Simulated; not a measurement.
**MgI2: a single-point run**

Wanted: a converged single-point run for MgI2, and a check of what comes out. The structure is shown as the input types it. The cell is built on a prototype (3R-MoS2 type) and needn't be the phase found in nature.

Computed with an electronic-structure code (density functional or hybrid calculation with the settings of its input, plane waves (as first typed), unless a step's input says otherwise).

4 further runs of the same task are left out: 2 that didn't finish, 2 set aside as unsound or not needed.

## Step 1: The system as given

The structure is trigonal, space group R3m (No. 160). Conventional cell: a = 4.055 Å, b = 4.055 Å, c = 21.766 Å, α = 90.00°, β = 90.00°, γ = 120.00°. Around Mg (site symmetry 3m) lie 6 I at 2.98 Å. I (site symmetry 3m) is surrounded by 3 Mg at 2.98 Å.

Structure file:

```cif
data_structure
_symmetry_space_group_name_H-M 'R3m:H'
_symmetry_Int_Tables_number 160
_cell_length_a 4.0550
_cell_length_b 4.0550
_cell_length_c 21.7663
_cell_angle_alpha 90.000
_cell_angle_beta 90.000
_cell_angle_gamma 120.000
_cell_volume 309.95
loop_
_atom_site_label
_atom_site_type_symbol
_atom_site_symmetry_multiplicity
_atom_site_Wyckoff_symbol
_atom_site_fract_x
_atom_site_fract_y
_atom_site_fract_z
_atom_site_occupancy
Mg1 Mg 3 a 0.66667 0.33333 0.33332 1
I1 I 3 a 0.33333 0.66667 0.08459 1
I2 I 3 a 0.00000 0.00000 0.24876 1
```

## Step 2: The calculation

input.yaml reads:

```yaml
crystal:
  lattice:
    - [2.0274773882, 1.1705646158, 7.255423456]
    - [-2.0274773882, 1.1705646158, 7.255423456]
    - [0.0, -2.3411292317, 7.255423456]
  atoms:
    - { symbol: Mg, position: [-1.00368e-05, -1.00368e-05, -1.00368e-05] }
    - { symbol: I, position: [0.4179194843, 0.4179194843, 0.4179194843] }
    - { symbol: I, position: [0.2487572191, 0.2487572191, 0.2487572191] }
kpoints:
  mp_grid: { grid: [1, 1, 1] }
hamiltonian:
  xc: pbesol
scf:
  occupations: { method: fixed }
  n_extra_bands: 4
output:
  forces: true
  stress: true
  eigenvalues: true
```

On the command line:

```sh
$ dft run input.yaml --threads 4 --pin off --max-ram 3686MiB --backend cpu --events-out ev --progress --plain --runs-dir out
```

Q: Will this input give a usable result? If not, why, and what should change?

The program finished normally. It gives a pressure of 23 GPa, which is large; a structure far from rest gives such values too, whatever the setting.

In the input, kpoints.mp_grid.grid is [1, 1, 1]. One k-point can't sample the Brillouin zone of so small a cell.

The test: set kpoints.mp_grid.grid to [6, 6, 6].

Timing: of two timed runs behind this (inputs of 3 atoms), the shorter took 3.2 s of wall time and the longer 8.3 s, on 4 threads (processor not recorded). Of these: PBEsol single point, 8.3 s. The program was a development build.
